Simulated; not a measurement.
An unnamed-code input:

```yaml
crystal:
  lattice:
    - [2.7480262617, 0.0, 0.0]
    - [0.0, 2.7480262617, 0.0]
    - [0.0, 0.0, 2.7480262617]
  atoms:
    - { symbol: Au, position: [0.0, 0.0, 0.0] }
hamiltonian:
  xc: hse06
  pseudopotentials:
    kind: paw
    paw:
      Au: "pseudopotentials/Au.paw"
basis:
  ecutwfc: 420
  fft_grid_basis: typed
kpoints:
  mp_grid: { grid: [6, 6, 6], shift: [0, 0, 0] }
magnetization:
  spin_polarized: false
scf:
  occupations: { method: fermi_dirac, width: 0.1 }
output:
  write_density: true
  write_potential: true
  elf: true
  volumetric_format: npy
```

Terminal output

```
Engine: dft, aarch64-unknown-linux-gnu
Pseudopotentials: kind: paw
Pseudopotential: Au, paw, valence charge 19, recommended cutoff 420 eV (normal) 
Functional definition: HSE06
  parameter a = 0.25
  parameter omega = 0.11/bohr
  exchange = pbe_x - a*pbe_x_sr(omega) + a*exact_x_sr(omega)
  correlation = pbe_c
Crystal: 1 atoms, lattice volume = 20.752 Å³
Basis set: ecut = 420 eV, 437 PW (Γ)
Bands: 14, of which v1, the nominal top of the filled ones, is band 10 counted from 1 (9 counted from 0)
Symmetry: 48 space group operations
Space group: Pm-3m (ITA 221), of the structure as read, at distance tolerance 2.7e-5 Å
k-points: 20 of 216
Non-local potential: Au, projectors of the file, l = 0: 3, l = 1: 2, l = 2: 2, l = 3: 1
PAW form: soft (Blöchl's): semilocal exchange-correlation on the pseudo side does not see the compensation charge
PAW frozen core: Au, regenerated for the run's functional, and the local potential with it (the file was generated under x = pbe(κ = 0.804, μ = 0.2195149727645171), c = pbe(β = 0.06672455060314922))
PAW one-centre angular grid: Au, 590 points (default); XC on 64 Gauss nodes
Initial density: superposition of atomic densities (neutral atoms: chi_scale 0, normalization atom), corrected by the library's trained network
Initial wavefunctions: pseudopotential atomic-orbital guess
Functional: x = pbe(κ = 0.804, μ = 0.2195149727645171), c = pbe(β = 0.06672455060314922), warm-up for x = pbe(κ = 0.804, μ = 0.2195149727645171) + 0.25 (exact − pbe) at short range (hse, ω = 0.20786987370883472 Å⁻¹), c = pbe(β = 0.06672455060314922); HSE06 as pw.x's `hse` composes it (authors' and Libxc's form: `xc: wpbeh`)
SCF iter   1: F=—  HF=-13149.191865 eV  |F-HF|=—  |Δ(HF+E_count)|=         —  Δρ=6.76e-3  dr2=7.61e-3  ethr=1.77e-3  ⟨swp⟩=9.2  Hψ=1265  notcnv=0
iter 2 solved again at ethr=2.25e-6 eV; its pass at ethr=4.00e-5 eV (dr2=4.28e-4 eV) is discarded
SCF iter   2: F=—  HF=-13149.190138 eV  |F-HF|=—  |Δ(HF+E_count)|=   1.73e-3  Δρ=1.73e-3  dr2=4.23e-4  ethr=2.25e-6  ⟨swp⟩=2.0  Hψ=998  notcnv=0
SCF iter   3: F=—  HF=-13149.190102 eV  |F-HF|=—  |Δ(HF+E_count)|=   3.59e-5  Δρ=3.39e-4  dr2=9.89e-6  ethr=2.23e-6  ⟨swp⟩=3.0  Hψ=570  notcnv=0
SCF iter   4: F=—  HF=-13149.190117 eV  |F-HF|=—  |Δ(HF+E_count)|=   1.54e-5  Δρ=5.89e-5  dr2=1.40e-7  ethr=5.21e-8  ⟨swp⟩=3.0  Hψ=605  notcnv=0
SCF iter   5: F=—  HF=-13149.190118 eV  |F-HF|=—  |Δ(HF+E_count)|=   5.88e-7  Δρ=5.46e-6  dr2=1.52e-9  ethr=7.38e-10  ⟨swp⟩=3.0  Hψ=602  notcnv=0
SCF iter   6: F=-13149.190118 eV  HF=-13149.190118 eV  |F-HF|=9.09e-12  |Δ(HF+E_count)|=   6.67e-9  Δρ=3.92e-7  dr2=2.40e-11  ethr=8.00e-12  ⟨swp⟩=3.0  Hψ=576  notcnv=0
SCF 1 converged in 6 iterations: F = -13149.190118 eV  dr2 = 2.40e-11
Initial density: handed on by an earlier stage of this run
Initial wavefunctions: those handed on with the density
Functional: x = pbe(κ = 0.804, μ = 0.2195149727645171) + 0.25 (exact − pbe) at short range (hse, ω = 0.20786987370883472 Å⁻¹), c = pbe(β = 0.06672455060314922); HSE06 as pw.x's `hse` composes it (authors' and Libxc's form: `xc: wpbeh`)
Exchange kernel: α = 0.2500, screened, ω = 0.2079 Å⁻¹, Wigner–Seitz truncation, v(0) = 1037.3159 eV·Å³, q-mesh 6×6×6, nearest image of the exchange supercell L = 16.49 Å, pair-density grid 15×15×15, without the augmentation charges, whose exchange is taken in its separable form by FFT convolution over the k-point mesh (sized by the pseudopotential files, 20×20×20 at the most), smooth part of the exact exchange by density-matrix convolution
Frozen-core exchange: fock
iter 1 solved again at ethr=3.66e-4 eV; its pass at ethr=1.00e-1 eV (dr2=6.96e-2 eV) is discarded
SCF iter   1: F=—  HF=-13152.049946 eV  |F-HF|=—  |Δ(HF+E_count)|=         —  Δρ=1.78e-2  dr2=7.49e-2  ethr=3.66e-4  ⟨swp⟩=2.4  Hψ=1127  notcnv=0
SCF iter   2: F=—  HF=-13152.027638 eV  |F-HF|=—  |Δ(HF+E_count)|=   2.23e-2  Δρ=6.50e-3  dr2=7.54e-3  ethr=3.58e-4  ⟨swp⟩=3.0  Hψ=669  notcnv=0
SCF iter   3: F=—  HF=-13152.037218 eV  |F-HF|=—  |Δ(HF+E_count)|=   9.58e-3  Δρ=3.88e-3  dr2=1.92e-3  ethr=2.86e-5  ⟨swp⟩=3.0  Hψ=578  notcnv=0
SCF iter   4: F=—  HF=-13152.036846 eV  |F-HF|=—  |Δ(HF+E_count)|=   3.72e-4  Δρ=1.70e-3  dr2=2.60e-4  ethr=7.17e-6  ⟨swp⟩=2.4  Hψ=484  notcnv=0
SCF iter   5: F=—  HF=-13152.037441 eV  |F-HF|=—  |Δ(HF+E_count)|=   5.95e-4  Δρ=6.97e-4  dr2=1.08e-4  ethr=7.70e-7  ⟨swp⟩=3.0  Hψ=602  notcnv=0  defer=1
SCF iter   6: F=-13152.037409 eV  HF=-13152.037409 eV  |F-HF|=1.78e-8  |Δ(HF+E_count)|=   3.20e-5  Δρ=5.07e-5  dr2=1.62e-6  ethr=4.84e-7  ⟨swp⟩=3.0  Hψ=568  notcnv=0
SCF 2 stopped early in 6 iterations: F = -13152.037409 eV  dr2 = 1.62e-6
hybrid outer 1: dexx = +1.258e-2 eV, tail = 3.86e-5 eV
Exchange kernel: α = 0.2500, screened, ω = 0.2079 Å⁻¹, Wigner–Seitz truncation, v(0) = 1037.3159 eV·Å³, q-mesh 6×6×6, nearest image of the exchange supercell L = 16.49 Å, pair-density grid 15×15×15, without the augmentation charges, whose exchange is taken in its separable form by FFT convolution over the k-point mesh (sized by the pseudopotential files, 20×20×20 at the most), smooth part of the exact exchange by density-matrix convolution
Frozen-core exchange: fock
SCF iter   1: F=—  HF=-13152.037555 eV  |F-HF|=—  |Δ(HF+E_count)|=         —  Δρ=2.12e-4  dr2=8.60e-6  ethr=1.02e-6  ⟨swp⟩=4.1  Hψ=773  notcnv=0
iter 2 solved again at ethr=1.32e-10 eV; its pass at ethr=4.16e-8 eV (dr2=2.51e-8 eV) is discarded
SCF iter   2: F=-13152.037552 eV  HF=-13152.037552 eV  |F-HF|=2.66e-8  |Δ(HF+E_count)|=   2.32e-6  Δρ=2.47e-5  dr2=9.40e-8  ethr=1.32e-10  ⟨swp⟩=2.9  Hψ=1118  notcnv=0
SCF 3 converged in 2 iterations: F = -13152.037552 eV  dr2 = 9.40e-8
hybrid outer 2: dexx = +6.228e-7 eV, tail = 3.51e-7 eV, Δε = 2.27e-3 eV (about 2.31e-4 eV left of the loop's levels)
hybrid SCF converged: 2 outer / 8 inner (+6 warm-up), last move |dexx| = 6.23e-7 eV, tail = 3.51e-7 eV
Stability not checked: this state was not tested for a lower state beside it, because the functional holds exact exchange (a hybrid, or Hartree-Fock), whose exchange loop this test does not read (fock_operator; see scf.lower_state_search)
Free energy (F): -13152.037553 eV
Frozen-core exchange: fock
Harris-Foulkes:  -13152.037553 eV  (|F-HF|=2.66e-8)
Internal energy: -13152.020212 eV  (E = F + TS)
E sigma→0 (E₀):  -13152.028882 eV
Entropy (-TS):   -0.017342 eV (-17.342 meV/atom)
Fermi energy:    14.906234 eV
--- Per-component energies (eV) ---
  E_band       = -334.013390
  E_kinetic    = 605.415707
  E_local      = -2092.627285  (includes V_loc(G=0)·N_el)
  E_nonlocal   = 75.999971
  E_hartree    = 881.763921
  E_xc         = -181.351621
  E_vxc        = -217.095453  (∫ρ·V_xc dr)
  E_exx        = -70.872145  (= α·E_x^exact, valence–valence)
  E_paw        = -9684.874683  (= ΣΔE_a)
  E_vpaw       = -327.490006  (= ΣTr[D̂ρ^β])
  E_aug_tail   = 0.001405  (compensation charges beyond the density's cutoff)
  E_ewald      = -2683.570441
  E_core_change = -1.905042  (= ΣΔE_core)
  E_smearing   = -0.017342  (= −TS)
  E_closure    = -0.000000  (closes the sum)
  Σ components = -13152.037553   (vs F -13152.037553, Δ=0.00e0)
--- Band table (eV; the first three rows and the last of 20) ---
  k-point 0: bands = ["-94.0699", "-44.1582", "-44.1582", "-44.1582", "6.6459", "8.4393", "8.4393", "12.8052", "12.8052", "12.8052", "30.0627", "30.0627"]
  k-point 1: bands = ["-94.0676", "-44.2199", "-44.1544", "-44.1544", "7.3125", "8.5417", "9.1042", "12.3862", "12.3862", "12.8400", "26.2488", "31.1472"]
  k-point 2: bands = ["-94.0629", "-44.3434", "-44.1469", "-44.1469", "8.2775", "8.7535", "11.6409", "11.6409", "11.6806", "12.9103", "21.2554", "33.2455"]
  k-point 19: bands = ["-94.0415", "-44.3661", "-44.3661", "-44.3661", "9.1359", "9.1359", "9.1359", "14.3988", "14.3988", "24.5094", "24.5094", "24.5094"]
  guard bands above this table: 2 of the run's 14 bands. The solve was not asked for them (output.publish_guard_bands: true or output.eigenvalues: true publishes all)
```

Launched by

```sh
dft run input.yaml --threads 4 --pin off --max-ram 8192MiB --backend cpu --events-out ev --progress --plain --runs-dir out
```

On 4 threads of Arm Neoverse V2 (shared host) this took about 3.3 s of wall time and 8.2 s of CPU time, with 0.68 GiB at the peak.
